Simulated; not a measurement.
## What a trial cell of AuBr relaxes into

All numbers below come from an electronic-structure code, DFT PBE, scalar-relativistic, plane waves, PAW. Cutoff 420 eV, Γ-centred k mesh, Gaussian smearing, no spin polarisation in the final step.

AuBr was placed on the CuAu (L1_0) structure type (P4/mmm, No. 123), with Au in place of Cu, Br in place of Au, at a guessed volume.

```
CELL_PARAMETERS angstrom
3.52104 0.00000 0.00000
0.00000 3.52104 0.00000
0.00000 0.00000 4.61507
ATOMIC_POSITIONS crystal
Au 0.50000 0.50000 0.50000
Br 0.00000 0.00000 0.00000
```

Cell and atoms relax at zero pressure; the relaxation can't lower the symmetry of the start. After a coarse first stage the cell is made exact in the group found at 0.06 Å.

Formation energies are uncorrected and refer to the elements' standard structures at the same level.

Task: What does it relax into?

Result: It ends in Pm-3m (No. 221). The result has the caesium chloride structure. Conventional cell: a = 3.572 Å. Around Au lie 8 Br at 3.09 Å and 6 Au at 3.57 Å; Br is coordinated by 8 Au at 3.09 Å and 6 Br at 3.57 Å.

```xyz
2
Lattice="3.5718 0.0000 0.0000 0.0000 3.5718 0.0000 0.0000 0.0000 3.5718" Properties=species:S:1:pos:R:3 pbc="T T T"
Au    1.7859    1.7859    1.7859
Br    0.0000    0.0000    0.0000
```

Task: What are its volume, energy, density and gap?

Result: The volume per atom is 22.78 Å³, the density is 10.09 g/cm³ and the energy over the elements is 0.45 eV/atom. The gap on the 16×16×16 mesh is 0 eV (a metal).

The final run used a 16×16×16 mesh on its 2-atom cell and 0.10 eV smearing. The k mesh leaves about 4 meV/atom of noise in metals. Spin–orbit coupling is left out. Symmetry constrained the relaxation, so the result can be a saddle point. The steps took roughly 40 core-seconds in all.

Cost: 4 runs of about 0.66 core-minutes in all, on Intel Xeon 6975P-C (Granite Rapids) (shared hosts).